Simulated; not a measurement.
Two states of SrCoO$_{3}$

```xyz
10
Lattice="3.7320 0.0000 0.0000 0.0000 3.7320 0.0000 0.0000 0.0000 7.4640" Properties=species:S:1:pos:R:3 pbc="T T T"
Co    0.0000    0.0000    0.0000
Co    0.0000    0.0000    3.7320
O     1.8660    0.0000    0.0000
O     1.8660    0.0000    3.7320
O     0.0000    1.8660    0.0000
O     0.0000    1.8660    3.7320
O     0.0000    0.0000    1.8660
O     0.0000    0.0000    5.5980
Sr    1.8660    1.8660    1.8660
Sr    1.8660    1.8660    5.5980
```

Method: PBE, with U_eff = 4.23 eV on Co d (all-electron-ortho-atomic projectors); PAW, plane waves to 420 eV, 6×6×3 Γ-centred mesh, fermi-dirac occupations (width 0.1 eV), atoms fixed.

State A: Co1 up, Co2 up (collinear spin). State B: Co1 up, Co2 down (collinear spin).

Question: Compare the two self-consistent states.

Answer: State A is lower by 15.0 meV an atom at zero smearing; in free energy at this smearing B lies +15.6 meV an atom from A.

```csv
state,free energy (meV/atom),largest moment in a small sphere (μB),net moment (μB/cell),gap on mesh (eV),pressure (GPa),largest force (eV/Å)
A,0.0,1.67,3.58,metal,18.0,0.00
B,15.6,1.56,0.00,metal,17.7,0.00
```

Origin: a known structure type with other elements, at an estimated volume, so it need not be a known compound. Caveats: another magnetic order, which this cell may not hold, can open a gap; atoms or cell far from equilibrium.

Of two timed runs behind this (inputs of 10 atoms), the shorter took 3.8 min of wall time and the longer 5.2 min, on 2 threads (processor not recorded). The program was a development build.
